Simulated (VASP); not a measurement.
NiP2:

```
CELL_PARAMETERS angstrom
4.11810 0.00000 0.00000
0.00000 4.11810 0.00000
0.00000 0.00000 2.71283
ATOMIC_POSITIONS crystal
Ni 0.00000 0.00000 0.00000
P 0.00000 0.50000 0.50000
P 0.50000 0.00000 0.50000
```

The cell was built by a generator and needn't be a form met in nature.

```yaml
Program: VASP 6.6.1
Task: relaxation of cell and atoms
Functional: PBE
Potentials_or_basis: VASP PAW PBE potentials, release 64 (Ni, P)
Cutoff: 600 eV
k_mesh: 7 × 7 × 10
Occupations: gaussian, width 0.05 eV
Spin: collinear spin, ferromagnetic start
Starting_moments: "[1.0, 0.0, 0.0] μB"
```

At the start: pressure -5.5 GPa; volume 15.34 Å³/atom.

Problem. Where does the relaxation end?

Solution. Over 19 steps the energy falls by 221.5 meV/atom and the volume is 13.83 Å³/atom (-9.8 %); space group P4/mmm (No. 123, to 0.05 Å); moment 0.00 μB per cell.

The path:
| step | energy change (eV) | largest force (eV/Å) | pressure (GPa) | volume (Å³) |
| --- | --- | --- | --- | --- |
| 1 | 0.0000 | 0.0000 | -5.46 | 46.01 |
| 2 | -0.0678 | 0.0000 | 2.82 | 42.61 |
| 3 | -0.0688 | 0.0000 | 1.67 | 42.95 |
| 4 | -0.1287 | 0.0000 | 2.77 | 42.58 |
| 5 | -0.2894 | 0.0000 | 5.41 | 41.17 |
| 6 | -0.3606 | 0.0000 | 17.54 | 37.20 |
| 7 | -0.5108 | 0.0000 | 12.01 | 38.54 |
| 8 | -0.4925 | 0.0000 | 14.94 | 37.67 |
| 9 | -0.5119 | 0.0000 | 14.04 | 37.79 |
| 10 | -0.5366 | 0.0000 | 11.94 | 38.12 |
| 11 | -0.5559 | 0.0000 | 10.82 | 38.36 |
| 12 | -0.6035 | 0.0000 | 8.05 | 39.11 |
| 13 | -0.6568 | 0.0000 | 2.77 | 40.62 |
| 14 | -0.6640 | 0.0000 | 0.58 | 41.34 |
| 15 | -0.6643 | 0.0000 | 0.06 | 41.52 |
| 16 | -0.6643 | 0.0000 | 0.25 | 41.46 |
| 17 | -0.6643 | 0.0000 | 0.29 | 41.46 |
| 18 | -0.6644 | 0.0000 | 0.22 | 41.47 |
| 19 | -0.6644 | 0.0000 | 0.08 | 41.50 |

Final structure:
```xyz
3
Lattice="3.4420 0.0000 0.0000 0.0000 3.4420 0.0000 0.0000 0.0000 3.5031" Properties=species:S:1:pos:R:3 pbc="T T T"
Ni    0.0000    0.0000    0.0000
P     0.0000    1.7210    1.7516
P     1.7210    0.0000    1.7516
```

Run time: the PBE cell relaxation behind this (3 atoms in its input) took 13 min on one MPI rank of Intel Xeon Platinum 8559C (Emerald Rapids). The command was `mpirun -np 1 vasp_std > vasp.out`. The host was shared with other jobs, which can slow a run.
